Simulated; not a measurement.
Theory: DFT PBE, scalar-relativistic, plane waves, PAW, and for the lanthanide a 4f-in-core norm-conserving potential. Cutoff 660 eV, Γ-centred meshes of about 0.25 Å⁻¹ or finer for metals and 0.3 Å⁻¹ for insulators (2π included), Gaussian smearing. No spin polarisation.

Relaxed structures of NdHf3, with energies over the first row. Coordination counts all near atoms (those within 1.25 times the shortest distance at each site).

| # | form | sites | V (Å³/atom) | coordination | ΔE (meV/atom) |
| --- | --- | --- | --- | --- | --- |
| 1 | P-6m2 | Nd 1b; Hf 2i, 1a | 24.8 | Nd 12, Hf 12 | 0 |
| 2 | P4/mmm | Nd 1a; Hf 2h, 1b | 25.1 | Nd 12, Hf 12 | 25 |
| 3 | Cu3Au (L1_2) type, Pm-3m | Nd 1a; Hf 3c | 24.6 | Nd 12, Hf 12 | 114 |

A further structure, relaxed alike:

```xyz
8
Lattice="6.6842 0.0000 0.0000 -3.3421 5.7887 0.0000 0.0000 0.0000 5.1998" Properties=species:S:1:pos:R:3 pbc="T T T"
Nd    0.0000    3.8591    3.8999
Nd    3.3421    1.9296    1.3000
Hf    1.5713    0.9072    3.8999
Hf    5.1129    0.9072    3.8999
Hf    3.3421    3.9743    3.8999
Hf   -1.7708    4.8815    1.3000
Hf    0.0000    1.8144    1.3000
Hf    1.7708    4.8815    1.3000
```

**Question.** Where does it fall in the ranking, and at what energy?

**Answer.** It falls between rows 2 and 3, 38 meV/atom above row 1, with space group P6_3/mmc (No. 194) and 25.1 Å³/atom; it is of the Ni3Sn (D0_19) type. Counting all near atoms, this cell and row 1 both have Nd 12, Hf 12. Around Nd lie 12 Hf at 3.31–3.34 Å; Hf has 6 Hf at 3.14–3.17 Å, 4 Nd at 3.31–3.34 Å and 2 Hf at 3.54 Å.

Even the lowest cell shown lies +0.12 eV/atom against the elements' standard structures at this level. For metals, differences of a few meV/atom aren't resolved. Spin–orbit coupling, which can matter for Hf, is left out. With atoms moved at random, row 1 came back. Row 2, row 3 and the further cell had no clear such test and can be saddle points. Some types were kept out of the candidates beforehand, so the set may lack a known form.

The lanthanide is trivalent by construction, without f bands, f moments or other valences. The reference runs of the other elements, and any phases without the lanthanide, used 420 eV, which shifts energies against them by under 10 meV/atom. The lanthanide's reference is the lowest of its hcp, dhcp and fcc cells.

Wall time of the runs, where recorded: PBE cell relaxation (4 runs, 4 to 8 atoms), 88 s to 5.4 min each on one thread; PBE phonon run, 9.5 min on 3 threads. They ran on Arm Neoverse V2. Launch command of the longest: `dft run input.yaml --threads 3 --pin off --max-ram 8448MiB --backend cpu --events-out ev --progress --plain --runs-dir out`. The times give a sense of scale, and aren't a controlled comparison. The hosts were shared with other jobs. The program was a development build.
